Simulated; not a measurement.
The elements of this relaxed trial crystal are hidden behind letters.

```
lattice vectors (Å)
   3.6030    0.0000    0.0000
  -1.8015    3.1203    0.0000
   0.0000    0.0000   12.3466
fractional positions
X 0.0000 0.0000 0.0000
X 0.0000 0.0000 0.5000
Z 0.6667 0.3333 0.2500
Z 0.3333 0.6667 0.7500
Q 0.3333 0.6667 0.1182
Q 0.6667 0.3333 0.8818
Q 0.6667 0.3333 0.6182
Q 0.3333 0.6667 0.3818
```

Level of theory: DFT PBE, scalar-relativistic, plane waves, PAW. The final run on the 8-atom cell used 420 eV, a Γ-centred 12×12×4 mesh, 0.02 eV smearing and no spin polarisation.

- Space group: P6_3/mmc (No. 194)
- Conventional cell: a = 3.603 Å, c = 12.347 Å
- Volume per atom: 17.35 Å³
- Density: 8.56 g/cm³
- Formation energy: −0.832 eV/atom
- Gap on the 12×12×4 mesh of the 8-atom cell: 0.09 eV

Energies are uncorrected and count from the elements' standard states at the same level.

Q: X is a p-block element of period 5, Z is a p-block element of period 6 and Q is a p-block element of period 2. Which elements are they?

A: X = Sn, Z = Pb, Q = O, so the formula is SnPbO2. Density times volume gives a mean mass of 8.56 × 17.35/1.6605 = 89.4 u per atom, and this set has 89.5 u. Sn has 6 O at 2.54 Å; around Pb lie 6 O at 2.64 Å; O is surrounded by 3 Sn at 2.54 Å and 3 Pb at 2.64 Å. Other sets within the hints have nearly the same mass, so mass alone doesn't settle it; this one was computed.

These runs have no spin–orbit coupling, which can matter for Pb. Kohn–Sham gaps at this level usually fall short of measured ones. The missing spin–orbit coupling can work the other way here. Symmetry constrained the relaxation, so the result can be a saddle point.

Wall time of the runs with 8 atoms in the input, where recorded: PBE single point, 7.7 s; PBE cell relaxation (2 runs), 2.3 to 2.9 min each. They ran on one thread of Intel Xeon at 2.5 GHz (Skylake/Cascade Lake). Launch command: `dft run input.yaml --threads 1 --pin off --max-ram 2560MiB --backend cpu --events-out ev --progress --plain --runs-dir out`. The times give a sense of scale, and aren't a controlled comparison. The hosts were shared, and the program was a development build.
